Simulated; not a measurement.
Crystal: CrB.

```xyz
2
Lattice="0.0000 2.0797 2.0797 2.0797 0.0000 2.0797 2.0797 2.0797 0.0000" Properties=species:S:1:pos:R:3 pbc="T T T"
Cr    2.0797    2.0797    2.0797
B     0.0000    0.0000    0.0000
```

The cell was built by a generator and needn't be a form met in nature.

Base run:

| Property | Result |
| --- | --- |
| Program | unnamed code |
| Functional | PBE |
| Potentials or basis | built-in PAW |
| Cutoff | 420 eV (not typed: the program's choice for these potentials) |
| k mesh | 9 × 9 × 9 |
| Occupations | fermi-dirac, width 0.05 eV |
| Spin | collinear spin, ferromagnetic start |
| Starting moments | [4.5, 0.0] μB |
| Fixed moment | 4.5 μB |

Its results: pressure 89.2 GPa; site moments Cr +2.91; B +0.56 μB.

After a change of settings the same cell gave: pressure 12.4 GPa; site moments Cr +1.32; B -0.04 μB. Which change was it?
A. fixed moment from 4.5 μB to 3 μB; moments at the start from [4.5, 0.0] to [3.0, 0.0]
B. fixed moment from 4.5 μB to 0.8 μB; moments at the start from [4.5, 0.0] to [0.8, 0.0]
C. fixed moment from 4.5 μB to 2.2 μB; moments at the start from [4.5, 0.0] to [2.2, 0.0]
D. fixed moment from 4.5 μB to 1.5 μB; moments at the start from [4.5, 0.0] to [1.5, 0.0]

D.

Caveats: the total moment is fixed, so each spin has its own Fermi level; a cell with one magnetic atom can't hold antiferromagnetic order, which such compounds often take; the thresholds are loose for stress; the pressure on the cell as given is tens of GPa (some runs).

Timing: 7 timed runs behind this (PBE single point; inputs of 2 atoms) needed 1.1 to 1.8 s of wall time each (median 1.2 s), on 2 threads of Arm Neoverse V1. Launch command: `dft run input.yaml --threads 2 --pin off --max-ram 5632MiB --backend cpu --events-out ev --progress --plain --runs-dir out`. The hosts were shared, so the times are rough. The program was a development build.
